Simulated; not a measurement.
## Relaxing bismuth (A15)

Computed with DFT, r2SCAN, plane waves (500 eV) with PAW, scalar-relativistic. (PAW data from PBE, frozen cores regenerated.)

k-point mesh 4×4×4, Fermi-Dirac smearing 0.1 eV, no spin polarisation. Cell and atoms relax.

Starting structure:

```yaml
crystal:
  lattice:
    - [6.3396140996, 0.0, 0.0]
    - [0.0, 6.3396140996, 0.0]
    - [0.0, 0.0, 6.3396140996]
  atoms:
    - { symbol: Bi, position: [0.0, 0.0, 0.0] }
    - { symbol: Bi, position: [0.5, 0.5, 0.5] }
    - { symbol: Bi, position: [0.25, 0.0, 0.5] }
    - { symbol: Bi, position: [0.75, 0.0, 0.5] }
    - { symbol: Bi, position: [0.5, 0.25, 0.0] }
    - { symbol: Bi, position: [0.5, 0.75, 0.0] }
    - { symbol: Bi, position: [0.0, 0.5, 0.25] }
    - { symbol: Bi, position: [0.0, 0.5, 0.75] }
hamiltonian:
  xc: r2scan
  pseudopotentials:
    kind: paw
    paw:
      Bi: "pseudopotentials/Bi.paw"
basis:
  ecutwfc: 500
  fft_grid_basis: typed
kpoints:
  mp_grid: { grid: [4, 4, 4], shift: [0, 0, 0] }
magnetization:
  spin_polarized: false
scf:
  occupations: { method: fermi_dirac, width: 0.1 }
relax:
  max_steps: 60
  f_tol: 0.01
  cell: {}
```

What cell does the relaxation end in?

Pm-3n with a = 6.355 Å; 32.09 Å³ per atom against 31.85 at the start (0.7 %).

How much energy does the relaxation gain?

0.3 meV per atom.

Run time: the r2SCAN relaxation behind this (8 atoms in its input) took 56 s (wall time) on 2 threads (processor not recorded). The program was a development build.
